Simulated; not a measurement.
Method: DFT PBE, scalar-relativistic, plane waves, PAW. All cells share a 420 eV cutoff and Γ-centred k meshes spaced at most about 0.3 Å⁻¹ (about 0.25 or finer for metals, 2π included). No spin polarisation in the final relaxations.

These are static total energies at zero pressure. All come from trial cells, and lower structures may exist.

Problem. Order these relaxed structures of SiP by energy, lowest first, with the energy over the lowest of them.
A.

```
CELL_PARAMETERS angstrom
3.31809 0.00000 0.00000
0.00000 4.94823 0.00000
0.00000 0.00000 3.93748
ATOMIC_POSITIONS crystal
Si 0.75000 0.00000 0.76345
Si 0.25000 0.00000 0.23655
P 0.25000 0.50000 0.30729
P 0.75000 0.50000 0.69271
```

B.

```
CELL_PARAMETERS angstrom
2.63067 0.00000 0.00000
-1.31533 2.27822 0.00000
0.00000 0.00000 4.89047
ATOMIC_POSITIONS crystal
Si 0.00000 0.00000 0.50000
P 0.00000 0.00000 0.00000
```

Solution. A (0 meV/atom), B (146 meV/atom). Forms: A Pmma; B P6/mmm. Counting P atoms around Si (those within 1.25 times the shortest such distance or 1.15 times the sum of covalent radii): A has Si 2; B has Si 2. A holds Si–Si chains (shortest 2.49 Å) and P–P chains (shortest 2.25 Å); in B the shortest Si–Si distance is 2.63 Å, near bonding range too and the shortest P–P distance is 2.63 Å, near bonding range too. Even the lowest lies +0.16 eV/atom against the elements.

In P6/mmm an odd number of electrons in the primitive cell allows no gap without spin; a larger cell or a magnetic state could open one. A magnetic state wasn't ruled out in cells without spin, among them P6/mmm. Cells relaxed within their symmetry can be saddle points. The Pmma cell of SiP came from shaking the P6/mmm one. The part of the Crystallography Open Database at hand lists SiP in space groups No. 36, 216; no cell shown has one of them. Some candidate types were left out of the draw beforehand, so a known form may be missing.

Timing: of two of the runs behind this (PBE cell relaxation; inputs of 2 to 4 atoms), the shorter took 44 s of wall time and the longer 1.9 min, on one thread of Arm Neoverse V2. Launch command: `dft run input.yaml --threads 1 --pin off --max-ram 2048MiB --backend cpu --events-out ev --progress --plain --runs-dir out`. The hosts were shared, so the times are rough. The program was a development build.
